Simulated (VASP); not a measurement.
Write the native input for VASP 6.6.1 that does the following.

```yaml
Task: single point
Functional: PBE
Potentials_or_basis: VASP PAW PBE potentials, release 64 (Si, C)
Cutoff: 520 eV
k_mesh: 8 × 8 × 5
Occupations: fermi-dirac, width 0.1 eV
Spin: no spin polarisation
Dipole_correction: no
Further_INCAR_settings: ALGO = Normal; EDIFF = 1e-06; NBANDS = 18
```

The structure of Si2C3 lies in POSCAR:

```
Si2C3
1.0
    2.3585240000      2.2945690000      0.0000000000
    2.3585240000     -2.2945690000      0.0000000000
   -1.1981260000      0.0000000000     -4.7192740000
Si C
2 3
Direct
    0.8087000000      0.8087000000      0.2011000000
    0.1913000000      0.1913000000      0.7989000000
    0.2989000000      0.2989000000      0.2615000000
    0.7011000000      0.7011000000      0.7385000000
    0.5000000000      0.5000000000      0.5000000000
```

The cell was built by a generator and needn't be a form met in nature.

One way to write it, as run:

INCAR

```
PREC = Accurate ; ENCUT = 520
EDIFF = 1E-6 ; ISMEAR = -1
SIGMA = 0.1 ; LREAL = F
LASPH = T ; NELM = 80
ALGO = Normal ; ISIF = 2
LWAVE = F ; LCHARG = F
GGA = PE ; NBANDS = 18
```

KPOINTS

```
Automatic mesh
0
Gamma
  8 8 5
```

Potentials or basis: VASP PAW PBE potentials, release 64 (Si, C).

Launch:

```sh
$ cat potpaw_PBE.64/Si/POTCAR potpaw_PBE.64/C/POTCAR > POTCAR
$ mpirun -np 1 vasp_std > vasp.out
```

Results of the run:

```yaml
Pressure: 7.2 GPa
Largest_force: 4.791 eV/Å
Band_gap_on_the_k_mesh: none (metal or under the smearing width)
```

Caveat: forces of over 1 eV/Å show positions far from the minimum, so gaps and moduli don't describe the material at rest.

It took 33 s on 1 thread of Intel(R) Xeon(R) Platinum 8488C (Sapphire Rapids), on a shared host, peak memory 0.19 GiB.
